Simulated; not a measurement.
Computed with an electronic-structure code, DFT PBE, scalar-relativistic, plane waves, PAW. All cells share a 420 eV cutoff and Γ-centred k meshes spaced at most about 0.3 Å⁻¹ (about 0.25 or finer for metals, 2π included). No spin polarisation.

These are static total energies at zero pressure.

Two relaxed structures of LuSi₂Ge₃:

A.

```cif
data_structure
_symmetry_space_group_name_H-M 'P6/mmm'
_symmetry_Int_Tables_number 191
_cell_length_a 5.6124
_cell_length_b 5.6124
_cell_length_c 7.5098
_cell_angle_alpha 90.000
_cell_angle_beta 90.000
_cell_angle_gamma 120.000
_cell_volume 204.86
loop_
_atom_site_label
_atom_site_type_symbol
_atom_site_symmetry_multiplicity
_atom_site_Wyckoff_symbol
_atom_site_fract_x
_atom_site_fract_y
_atom_site_fract_z
_atom_site_occupancy
Lu1 Lu 1 a 0.00000 0.00000 0.00000 1
Si1 Si 2 e 0.00000 0.00000 0.64565 1
Ge1 Ge 3 f 0.50000 0.00000 0.00000 1
```

B.

```cif
data_structure
_symmetry_space_group_name_H-M 'P6/mmm'
_symmetry_Int_Tables_number 191
_cell_length_a 5.6449
_cell_length_b 5.6449
_cell_length_c 4.2821
_cell_angle_alpha 90.000
_cell_angle_beta 90.000
_cell_angle_gamma 120.000
_cell_volume 118.17
loop_
_atom_site_label
_atom_site_type_symbol
_atom_site_symmetry_multiplicity
_atom_site_Wyckoff_symbol
_atom_site_fract_x
_atom_site_fract_y
_atom_site_fract_z
_atom_site_occupancy
Lu1 Lu 1 b 0.00000 0.00000 0.50000 1
Si1 Si 2 d 0.33333 0.66667 0.50000 1
Ge1 Ge 3 f 0.50000 0.50000 0.00000 1
```

Question: Which is lower in energy, and by how much?

Answer: B is lower, by 0.40 eV/atom. A has space group P6/mmm (No. 191), 34.1 Å³/atom and no gap on its mesh; B has space group P6/mmm (No. 191), 19.7 Å³/atom and no gap. The shortest distance is 2.19 Å (Si–Si) in A and 2.69 Å (Si–Ge) in B. A holds Si–Si pairs (shortest 2.19 Å); in B the shortest Si–Si distance is 3.26 Å. The denser one is the lower, and pressure would at first widen the difference. Even the lower one lies +0.23 eV/atom against the reference forms of the elements (uncorrected), so neither is stable at this level. In A, Lu is surrounded by 2 Si at 2.66 Å and 6 Ge at 2.81 Å; around Si lie 1 Si at 2.19 Å and 1 Lu at 2.66 Å; Ge is surrounded by 2 Lu at 2.81 Å and 4 Ge at 2.81 Å. In B, around Lu lie 6 Si at 3.26 Å and 12 Ge at 3.54 Å; around Si lie 6 Ge at 2.69 Å, 3 Lu at 3.26 Å and 3 Si at 3.26 Å; Ge is surrounded by 4 Si at 2.69 Å, 4 Ge at 2.82 Å and 4 Lu at 3.54 Å. Both come from invented guesses. The lowest form computed isn't among them: it has space group R32 (No. 155), 20.9 Å³/atom and lies 109 meV/atom below the best shown.

Cells relaxed within their symmetry can be saddle points. Some structure types and database cells were kept out of the candidates from the start, so a known form may be missing.
